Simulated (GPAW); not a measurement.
# TaP (F-43m) in GPAW: convergence with density grid spacing (A)

Aim: find how far density grid spacing (A) must go before the results for TaP settle, at PBE. This setting moves, with any that are tied to it; all else stays.

All numbers are computed with GPAW 26.7.0; they aren't measurements. Logs are shortened: lines on timing, memory, paths and dates and some standing lists are left out, and cuts for length are marked. The log counts tension as positive stress, the text compression.

## Step 1: The crystal as given

Symmetry: F-43m, No. 216, cubic system. The conventional cell has a = 5.573 Å, b = 5.573 Å, c = 5.573 Å, α = 90.00°, β = 90.00°, γ = 90.00°. Ta (site symmetry -43m) has 4 P at 2.41 Å as nearest neighbours. P (site symmetry -43m) is surrounded by 4 Ta at 2.41 Å.

The cell was built by a generator and needn't be a form met in nature.

## Step 2: With density grid spacing (A) 0.24

File run.py:

```python
from ase.dft.bandgap import bandgap
from ase.io import read, write
from ase.units import GPa
from gpaw import GPAW, PW

atoms = read('TaP.xyz')

calc = GPAW(mode=PW(600),
            h=0.24,
            xc='PBE',
            kpts={'size': (8, 8, 8), 'gamma': True},
            occupations={'name': 'fermi-dirac', 'width': 0.05},
            nbands=19,
            convergence={'density': 1e-05, 'energy': 1e-05},
            maxiter=100,
            txt='gpaw.txt')
atoms.calc = calc
energy = atoms.get_potential_energy()
forces = atoms.get_forces()
stress = atoms.get_stress()
calc.write('gs.gpw')
write('result.traj', atoms)
print(f'Energy: {energy:.6f} eV')
print('Forces (eV/A):')
print(forces.round(4))
print('Stress (GPa):', (stress / GPa).round(3))
print('Fermi level:', round(calc.get_fermi_level(), 4), 'eV')
print(f'Gap: {bandgap(calc)[0]:.4f} eV, direct: {bandgap(calc, direct=True)[0]:.4f} eV')
```

File TaP.xyz:

```xyz
2
Lattice="0.0000000000 2.7867300000 2.7867300000 2.7867300000 0.0000000000 2.7867300000 2.7867300000 2.7867300000 0.0000000000" Properties=species:S:1:pos:R:3 pbc="T T T"
Ta     0.0000000000      0.0000000000      0.0000000000
P      4.1800950000      4.1800950000      4.1800950000
```

Potentials or basis: GPAW PAW data sets (gpaw-data 1.2.1), pw.

Run with:

```
> OMP_NUM_THREADS=1 python run.py
```

gpaw.txt:

```text
__  _  _
 | _ |_)|_||  |
 |__||  | ||/\| - 26.7.0

Input parameters:
  mode=PW(ecut=600.0),
  convergence={'density': 1e-05, 'energy': 1e-05},
  h=0.24,
  kpts=MonkhorstPack(size=(8, 8, 8), gamma=True),
  maxiter=100,
  nbands=19,
  occupations=Occupations(name='fermi-dirac', width=0.05),
  xc=XC(name='PBE')

Diagonalizing LCAO Hamiltonian
Converting LCAO to pw mode

                    P

       Ta

Atoms  # Å, Bohr magnetons
|   | symbol |        x |        y |        z |    initial magnetic moments |
|---|--------|----------|----------|----------|-----------------------------|
| 0 |     Ta | 0.000000 | 0.000000 | 0.000000 | ( 0.0000,  0.0000,  0.0000) |
| 1 |      P | 4.180095 | 4.180095 | 4.180095 | ( 0.0000,  0.0000,  0.0000) |

Unit cell  # Å
| periodic |        x |        y |        z |  lengths |    angles |
|----------|----------|----------|----------|----------|-----------|
|      yes | 0.000000 | 2.786730 | 2.786730 | 3.941031 | 60.000000 |
|      yes | 2.786730 | 0.000000 | 2.786730 | 3.941031 | 60.000000 |
|      yes | 2.786730 | 2.786730 | 0.000000 | 3.941031 | 60.000000 |

Number of symmetries: 24
Symmetry operations  # r_c * U_cc + t_c -> r_c
|    | kind |            matrix            |
|----|------|------------------------------|
|  0 |  E   |  1, 0, 0,  0, 1, 0,  0, 0, 1 |
|  1 |  σ   |  1, 0, 0,  0, 0, 1,  0, 1, 0 |
|  2 |  σ   |  1, 0,-1,  0, 1,-1,  0, 0,-1 |
|  3 |  C3  |  1, 0,-1,  0, 0,-1,  0, 1,-1 |
|  4 |  C3  |  1,-1, 0,  0,-1, 1,  0,-1, 0 |
|  5 |  σ   |  1,-1, 0,  0,-1, 0,  0,-1, 1 |
|  6 |  σ   |  0, 1, 0,  1, 0, 0,  0, 0, 1 |
|  7 |  C3  |  0, 1, 0,  0, 0, 1,  1, 0, 0 |
|  8 |  C2  |  0, 1,-1,  1, 0,-1,  0, 0,-1 |
|  9 |  S4  |  0, 1,-1,  0, 0,-1,  1, 0,-1 |
| 10 |  C3  |  0, 0, 1,  1, 0, 0,  0, 1, 0 |
| 11 |  σ   |  0, 0, 1,  0, 1, 0,  1, 0, 0 |
| 12 |  S4  |  0, 0,-1,  1, 0,-1,  0, 1,-1 |
| 13 |  C3  |  0, 0,-1,  0, 1,-1,  1, 0,-1 |
| 14 |  S4  |  0,-1, 1,  1,-1, 0,  0,-1, 0 |
| 15 |  C2  |  0,-1, 1,  0,-1, 0,  1,-1, 0 |
| 16 |  C3  |  0,-1, 0,  1,-1, 0,  0,-1, 1 |
| 17 |  S4  |  0,-1, 0,  0,-1, 1,  1,-1, 0 |
| 18 |  S4  | -1, 1, 0, -1, 0, 1, -1, 0, 0 |
| 19 |  C3  | -1, 1, 0, -1, 0, 0, -1, 0, 1 |
| 20 |  C3  | -1, 0, 1, -1, 1, 0, -1, 0, 0 |
| 21 |  S4  | -1, 0, 1, -1, 0, 0, -1, 1, 0 |
| 22 |  σ   | -1, 0, 0, -1, 1, 0, -1, 0, 1 |
| 23 |  C2  | -1, 0, 0, -1, 0, 1, -1, 1, 0 |

BZ-sampling:
  Number of BZ points: 512
  Number of IBZ points: 29

  Monkhorst-Pack size: [8, 8, 8]
  Monkhorst-Pack shift: [0.0625, 0.0625, 0.0625]

K-points  # in reciprocal-cell coordinates
|     |                                coordinates |     weight |
|-----|--------------------------------------------|------------|
|   0 | (  0.00000000,   0.00000000,   0.00000000) | 0.00195312 |
|   1 | (  0.12500000,   0.12500000,   0.00000000) | 0.01171875 |
|   2 | (  0.12500000,   0.12500000,   0.12500000) | 0.01562500 |
|   3 | (  0.25000000,   0.12500000,   0.12500000) | 0.02343750 |
|   4 | (  0.25000000,   0.25000000,   0.00000000) | 0.01171875 |
|   5 | (  0.25000000,   0.25000000,   0.12500000) | 0.04687500 |
|   6 | (  0.25000000,   0.25000000,   0.25000000) | 0.01562500 |
|   7 | (  0.37500000,   0.25000000,  -0.37500000) | 0.04687500 |
|   8 | (  0.37500000,   0.25000000,   0.12500000) | 0.04687500 |
|   9 | (  0.37500000,   0.25000000,   0.25000000) | 0.04687500 |
| ... |                                            |            |
|  28 | (  0.50000000,   0.50000000,   0.50000000) | 0.00781250 |

Plane wave coefficients: 1459
Cutoff: 600.0 eV

Spin-components: 1 (collinear spins)
Bands:           19
Projectors:      11
Spin-degeneracy: 2
Datatype:        complex128

Parallelization:
  kpt:    1
  domain: 1
  band:   1

Density:
  Valence electrons: 18.0
  Components: 1
  Grid points: [18 18 18]
  Charge: 0.0  # |e|

Potential:
  Grid points: [18 18 18]

species:
  Ta:
    name:    Tantalum
    Z:       73.0
    valence: 13
    core:    60
    charge:  0.0  # [|e|]
    compensation charges:
      type: gauss
      rc: 0.42  # [Å]
      lmax: 2
    cutoffs:
      filter: 2.36  # [Å]
      core: 3.45  # [Å]
    projectors
    | kind |    occ | energy [eV] | rcut [Å] |
    |------|--------|-------------|----------|
    |   5s |  2.000 |     -72.790 |    1.365 |
    |   6s |  2.000 |      -5.429 |    1.365 |
    |   5p |  6.000 |     -39.427 |    1.349 |
    |   6p |  0.000 |      -1.396 |    1.349 |
    |   5d |  3.000 |      -3.603 |    1.307 |
    |    d |        |      23.609 |    1.307 |

    Using partial waves for Ta as LCAO basis

  P:
    name:    Phosphorus
    Z:       15.0
    valence: 5
    core:    10
    charge:  0.0  # [|e|]
    compensation charges:
      type: gauss
      rc: 0.30  # [Å]
      lmax: 2
    cutoffs:
      filter: 1.69  # [Å]
      core: 1.81  # [Å]
    projectors
    | kind |    occ | energy [eV] | rcut [Å] |
    |------|--------|-------------|----------|
    |   3s |  2.000 |     -13.968 |    0.953 |
    |   3p |  3.000 |      -5.506 |    0.953 |
    |    s |        |      13.244 |    0.953 |
    |    p |        |      21.705 |    0.953 |
    |    d |        |       0.000 |    0.953 |

    Using partial waves for P as LCAO basis

Reference energy: -433475.355060  # eV

eigensolver:
  PPCG
  Converge bands: occupied
  niter=2

density mixing:
  MSR1-Mixer
  Pratt-step length: 0.05
  Maximum mixing coefficient: 0.75
  Old densities: 10
  SVD Regularization: 0.005
  Good broyden scale: 1.0
  Trust region scale: 1.0
  Backstep threshold: 4.0
  History deletion threshold: 6.0
  Fourier metric: weight=20.0, sigma=0.015

occupation numbers:
  Fermi-Dirac:
    width: 0.0500  # eV

poisson solver:
  ecut: 4800.0  # eV

xc functional:
  name: PBE with 2 nearest neighbor stencil

convergence criteria:
- Maximum integral of absolute [dens]ity change: 1e-05 electrons / valence electron
- Maximum [total energy] change in last 3 cyles: 1e-05 eV / valence electron
- Maximum integral of absolute [eigenst]ate change: 4e-08 eV^2 / valence electron
maximum number of iterations: 100

SCF iterations
|iter     | |      energy | eigst |  dens |
|---------|-|-------------|-------|-------|
|iter:   1| |  -15.506033 | +0.33 |       |
|iter:   2| |  -15.397445 | -1.86 | -1.05 |
|iter:   3| |  -15.039389 | -1.51 | -1.10 |
|iter:   4| |  -15.045864 | -3.27 | -1.64 |
|iter:   5| |  -15.048140 | -3.47 | -2.00 |
|iter:   6| |  -15.048299 | -4.89 | -2.74 |
|iter:   7| |  -15.048304c| -6.15 | -3.35 |
|iter:   8| |  -15.048304c| -7.85c| -4.38 |
|iter:   9| |  -15.048304c| -8.18c| -4.98 |
|iter:  10| |  -15.048304c| -8.96c| -6.07c|

Converged in 10 steps
Energy contributions relative to reference atoms: (reference = -433475.355060)

Energy contributions:
  Kinetic:          12.995321
  Coulomb:         -13.336850
  Zero:             -0.298125
  External:          0.000000
  Xc:              -14.398332
  Entropy:          -0.020637
  Spinorbit:         0.000000
  ----------------------------
  Free energy:     -15.058623
  Extrapolated:    -15.048304

dipole moment: (-16.973015, -16.973015, -16.973015)  # |e|*Ang

Fermi level: 7.630
Eigenvalues  # (at kpt = [0.000, 0.000, 0.000])
| band index |      eig [eV] | occ [0-2] |
|------------|---------------|-----------|
|          0 |       -60.776 |     2.000 |
|          1 |       -27.490 |     2.000 |
|          2 |       -27.490 |     2.000 |
|          3 |       -27.490 |     2.000 |
|          4 |        -4.567 |     2.000 |
|          5 |         3.585 |     2.000 |
[... 8 lines left out ...]
|         14 |        15.722 |     0.000 |
|         15 |        15.722 |     0.000 |
|        ... |               |           |
|         18 |        21.781 |     0.000 |

No gap
No difference between direct/indirect transitions

Forces  # eV/Ang
|        x |       y |       z |
|----------|---------|---------|
| -0.00000 | 0.00000 | 0.00000 |  # Ta   0
| -0.00000 | 0.00000 | 0.00000 |  # P    1

Stress tensor  # eV/Ang^3
|         x |         y |         z |
|-----------|-----------|-----------|
| -0.002244 |  0.000000 |  0.000000 |
|  0.000000 | -0.002244 |  0.000000 |
|  0.000000 |  0.000000 | -0.002244 |

# Writing to gs.gpw (mode='')
```

Wall time 13 s (1 thread of Arm Neoverse V1, shared host); peak memory 0.15 GiB.

What came out:

```
Free energy            : -15.0586 eV
Pressure               : 0.4 GPa
Band gap on the k mesh : none (metal or under the smearing width)
```

## Step 3: With density grid spacing (A) 0.2

Edit run.py of step 2 so:

```diff
@@ -8,3 +8,3 @@
 calc = GPAW(mode=PW(600),
-            h=0.24,
+            h=0.2,
             xc='PBE',
```

TaP.xyz is that of step 2.

Potentials or basis: GPAW PAW data sets (gpaw-data 1.2.1), pw.

Run with:

```
> OMP_NUM_THREADS=1 python run.py
```

Wall time 11 s (1 thread of Arm Neoverse V1, shared host); peak memory 0.15 GiB.

What came out:

* Free energy: -15.0586 eV
* Pressure: 0.4 GPa
* Band gap on the k mesh: none (metal or under the smearing width)

## Step 4: With density grid spacing (A) 0.17

Edit run.py of step 3 so:

```diff
@@ -8,3 +8,3 @@
 calc = GPAW(mode=PW(600),
-            h=0.2,
+            h=0.17,
             xc='PBE',
```

TaP.xyz is that of step 3.

Run with:

```
> OMP_NUM_THREADS=1 python run.py
```

Run time: 19 s. Hardware: 1 thread of Arm Neoverse V1, shared host; peak memory 0.16 GiB.

What came out:

```yaml
Free_energy: -15.0587 eV
Pressure: 0.4 GPa
Band_gap_on_the_k_mesh: none (metal or under the smearing width)
```

## Step 5: With density grid spacing (A) 0.15

Edit run.py of step 4 so:

```diff
@@ -8,3 +8,3 @@
 calc = GPAW(mode=PW(600),
-            h=0.17,
+            h=0.15,
             xc='PBE',
```

TaP.xyz is that of step 4.

Run with:

```
> OMP_NUM_THREADS=1 python run.py
```

Wall time 25 s (1 thread of Arm Neoverse V1, shared host); peak memory 0.17 GiB.

Results (log left out):

| Item | Value |
| --- | --- |
| Free energy | -15.0587 eV |
| Pressure | 0.4 GPa |
| Band gap on the k mesh | none (metal or under the smearing width) |

## Step 6: With density grid spacing (A) 0.13

Edit run.py of step 5 so:

```diff
@@ -8,3 +8,3 @@
 calc = GPAW(mode=PW(600),
-            h=0.15,
+            h=0.13,
             xc='PBE',
```

TaP.xyz is that of step 5.

Potentials or basis: GPAW PAW data sets (gpaw-data 1.2.1), pw.

Run with:

```
> OMP_NUM_THREADS=1 python run.py
```

It took 26 s on 1 thread of Arm Neoverse V1, shared host; peak memory 0.2 GiB.

It converged, with:

```
Free energy            : -15.0587 eV
Pressure               : 0.4 GPa
Band gap on the k mesh : none (metal or under the smearing width)
```

## Step 7: With density grid spacing (A) 0.11

Edit run.py of step 6 so:

```diff
@@ -8,3 +8,3 @@
 calc = GPAW(mode=PW(600),
-            h=0.13,
+            h=0.11,
             xc='PBE',
```

TaP.xyz is that of step 6.

Run with:

```
> OMP_NUM_THREADS=1 python run.py
```

It took 46 s on 1 thread of Arm Neoverse V1, shared host; peak memory 0.22 GiB.

Results (log left out):

```
Free energy            : -15.0587 eV
Pressure               : 0.4 GPa
Band gap on the k mesh : none (metal or under the smearing width)
```

## Step 8: With density grid spacing (A) 0.09

Edit run.py of step 7 so:

```diff
@@ -8,3 +8,3 @@
 calc = GPAW(mode=PW(600),
-            h=0.11,
+            h=0.09,
             xc='PBE',
```

TaP.xyz is that of step 7.

Run with:

```
> OMP_NUM_THREADS=1 python run.py
```

Run time: 92 s. Hardware: 1 thread of Arm Neoverse V1, shared host; peak memory 0.32 GiB.

Results (log left out):

```yaml
Free_energy: -15.0587 eV
Pressure: 0.4 GPa
Band_gap_on_the_k_mesh: none (metal or under the smearing width)
```

## Step 9: Result

```
density grid spacing (A)  energy less the tightest run, at zero smearing (meV/atom)  SCF cycles  CPU time (s)  peak memory (GiB)
                    0.24                                                       0.03          10            13               0.15
                     0.2                                                       0.03          10            11               0.15
                    0.17                                                       0.00          10            19               0.16
                    0.15                                                       0.00          10            25               0.17
                    0.13                                                       0.00          10            26                0.2
                    0.11                                                       0.00          10            46               0.22
                    0.09                                                       0.00          10            92               0.32
```

Against the tightest run, the energy stays within 1 meV/atom from 0.24 on. The tightest run that finished is the yardstick and may itself not be fully converged.
